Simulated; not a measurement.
All numbers below come from DFT PBE, scalar-relativistic, plane waves, PAW. Settings: cutoff 420 eV, Γ-centred meshes spaced at most about 0.3 Å⁻¹, and about 0.25 Å⁻¹ or finer for metals (2π included), Gaussian smearing. No spin polarisation.

All energies are static (0 K, no zero-point motion).

Two relaxed structures of Zn3SnN2:

A.

```
CELL_PARAMETERS angstrom
-2.29727 2.55373 4.30803
2.29727 -2.55373 4.30803
2.29727 2.55373 -4.30803
ATOMIC_POSITIONS crystal
Zn 0.50000 0.50000 0.00000
Zn 0.22457 0.22457 0.00000
Zn 0.77543 0.77543 0.00000
Sn 0.00000 0.50000 0.50000
N 0.50000 0.00000 0.50000
N 0.00000 0.00000 0.00000
```

B.

```
CELL_PARAMETERS angstrom
4.59423 0.00000 0.00000
-2.29711 3.97872 0.00000
0.00000 0.00000 7.61467
ATOMIC_POSITIONS crystal
Zn 0.33333 0.66667 0.50000
Zn 0.66667 0.33333 0.50000
Zn 0.00000 0.00000 0.50000
Sn 0.00000 0.00000 0.00000
N 0.00000 0.00000 0.74871
N 0.00000 0.00000 0.25129
```

Task: Which form is favoured at zero pressure, and by what margin per atom?

Result: B is lower, by 153 meV/atom. A has space group Immm (No. 71), 16.8 Å³/atom and no gap on its mesh; B has space group P6/mmm (No. 191), 23.2 Å³/atom and no gap. Counting N atoms around Sn and Zn (those within 1.25 times the shortest such distance or 1.15 times the sum of covalent radii; the shortest distance is added where it is long for a bond; a slash parts the counts of unlike sites), A has Zn 1/2 from 2.3 Å, Sn 2 and B has Zn 2/6 from 3.3 Å, Sn 2. The lower one is the more open, so pressure narrows the difference. Even the lower one lies +1.01 eV/atom against the reference forms of the elements (uncorrected), so neither is stable at this level. In A, Zn on a site of symmetry mmm is surrounded by 2 N at 2.30 Å, 2 Zn at 2.37 Å and 2 Sn at 2.55 Å; Sn is surrounded by 2 N at 2.30 Å and 2 Zn at 2.55 Å; around N on its first site lie 2 Zn at 2.30 Å and 2 N at 2.55 Å; 2 more sites not described. In B, Zn on a site of symmetry -6m2 is surrounded by 6 Zn at 2.65 Å and 6 N at 3.26 Å; around Sn lie 2 N at 1.91 Å; N has 1 Zn at 1.89 Å, 1 Sn at 1.91 Å and 6 Zn at 3.26 Å; 1 more site not described. Both come from invented guesses. The lowest form computed isn't among them: it has space group R-3m (No. 166), 29.1 Å³/atom and lies 0.59 eV/atom below the best shown.

Cells relaxed within their symmetry can be saddle points. Some types were kept out of the candidates beforehand, so the set may lack a known form.

The preference for B probably comes from its stronger metal-nitrogen bonding. Its coordinates describe straight Sn–N–Zn–N chains with short links of 1.91 and 1.89 Å, threaded through flat, close-packed Zn sheets. The other two thirds of the Zn have N no nearer than 3.26 Å and are held essentially by Zn–Zn bonding. In A, by contrast, Sn has its nearest N at 2.30 Å, a weak contact, and the metal atoms are crowded together instead.

The missing gap fits the electron count: with Sn(IV) and nitride ions, one Zn(II) already balances the charge, so the remaining Zn keeps its valence electrons in metallic s–p states. B thus resembles a nitride chain embedded in zinc metal. Two-coordinate Sn and N forgo the tetrahedral bonding usual in such nitrides, which probably contributes to the high energy, alongside the very strong bond in N₂. Even the R-3m form remains above the elements, so the ordering of A and B says nothing in favour of a stable compound at this composition.
